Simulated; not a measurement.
Computed with an electronic-structure code, DFT PBE, scalar-relativistic, plane waves, PAW. Settings: cutoff 420 eV, Γ-centred meshes spaced at most about 0.3 Å⁻¹, and about 0.25 Å⁻¹ or finer for metals (2π included), Gaussian smearing. No spin polarisation.

Temperature and zero-point effects are left out.

Compare these two cells of SrTa2O2, each relaxed at this level.

A.

Space group P6/mmm (No. 191). a = 5.041 Å, b = 5.041 Å, c = 3.971 Å, α = 90.00°, β = 90.00°, γ = 120.00°
```csv
atom,site,symmetry,x,y,z
Sr,1b,6/mmm,0.0000,0.0000,0.5000
Ta,2c,-6m2,0.3333,0.6667,0.0000
O,2d,-6m2,0.3333,0.6667,0.5000
```

B.

Space group I4/mmm (No. 139). a = 3.719 Å, b = 3.719 Å, c = 12.094 Å, α = 90.00°, β = 90.00°, γ = 90.00°
| atom | site | symmetry | x | y | z |
| --- | --- | --- | --- | --- | --- |
| Sr | 2a | 4/mmm | 0.0000 | 0.0000 | 0.0000 |
| Ta | 4d | -4m2 | 0.5000 | 0.0000 | 0.2500 |
| O | 4e | 4mm | 0.5000 | 0.5000 | 0.1299 |

Question: Which would you expect to be lower, and how large is the difference?

Answer: A is lower, by 0.52 eV/atom. A has space group P6/mmm (No. 191), 17.5 Å³/atom and no gap on its mesh; B has space group I4/mmm (No. 139), 16.7 Å³/atom and no gap. Counting O atoms around Sr and Ta (those within 1.25 times the shortest such distance or 1.15 times the sum of covalent radii), A has Sr 6, Ta 2 and B has Sr 8, Ta 4. The lower one is the more open, so pressure narrows the difference. Both come from invented guesses.

These runs have no spin–orbit coupling, which can matter for Ta. Cells relaxed within their symmetry can be saddle points.
